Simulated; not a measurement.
**Calculated 137Ba NMR of the central transition for Ba5V3ClO12**

Cell: a diffraction structure from the COD whose atoms were relaxed with PBE, the cell held.

Space group P6_3/m (No. 176); a = 10.5565, c = 7.7584 Å, γ = 120.00°.

```csv
site,Wyckoff,site symmetry,x,y,z
Ba1,4f,3..,0.3333,0.6667,0.9991
Ba5,6h,m..,0.2555,0.0093,0.2500
V,6h,m..,0.3708,0.4048,0.2500
Cl,2b,-3..,0.0000,0.0000,0.0000
O19,6h,m..,0.4705,0.5938,0.2500
O25,6h,m..,0.4800,0.3257,0.2500
O31,12i,1,0.2586,0.3543,0.0733
```

One atom of each set is listed.

Level of theory: DFT, r2SCAN, plane waves and PAW, scalar-relativistic, 500 eV cutoff, Γ-centred 3×3×3 k-points, Fermi–Dirac smearing 0.02 eV.

137Ba has I = 3/2 and Q = 236.0 mb (Pyykkö 2018); at 28.2 T its Larmor frequency is ν₀ = 134.3 MHz (from the bare nuclear moment; shielding lowers the observed one by a per cent or two). Only the quadrupole interaction is simulated: positions count from each site's isotropic chemical shift, and shift anisotropy, dipolar and J coupling are left out.

Q: Give C_Q, η, the quadrupolar product P_Q = |C_Q|(1 + η²/3)^½, the second-order isotropic shift and the breadth of the pattern (static powder) for each Ba site.

A: 

| site | first shell | C_Q (MHz) | η | P_Q (MHz) | δ_QIS (ppm) | breadth (kHz) |
| --- | --- | --- | --- | --- | --- | --- |
| Ba1 | 9 O at 2.73–3.04 Å | -37.1 | 0.00 | 37.1 | -1909 | 1335 |
| Ba5 | 6 O at 2.59–2.98 Å, 2 Cl at 3.28 Å | -56.6 | 0.67 | 60.7 | -5105 | 4993 |

δ_QIS = −(ν_Q²/30ν₀²)[I(I+1) − 3/4](1 + η²/3) × 10⁶ ppm with ν_Q = 3|C_Q|/[2I(2I−1)]; it falls as 1/B₀² in ppm, and the breadth as 1/B₀ in kHz.

An axis of threefold or higher order runs through Ba1, so V_zz lies along it and η is zero.

With ν_Q/ν₀ up to 0.21, terms beyond second order are no longer negligible.

The largest force is 0.4 eV/Å, so the atoms aren't at the calculated equilibrium and relaxing them would move these values. Without spin–orbit coupling (the program notes it for Ba) the gradients can shift by some per cent, and by up to a factor of two, as the program warns.

Hardware: 1 thread of AMD EPYC 9R45 96-Core Processor (Zen 5) (x86_64; 16 cores open to the job, memory cap 3.0 GiB, no GPU), a shared host with a load of 0.4 a core. Wall time 87 s, CPU time 84 s, peak memory 2.5 GiB.
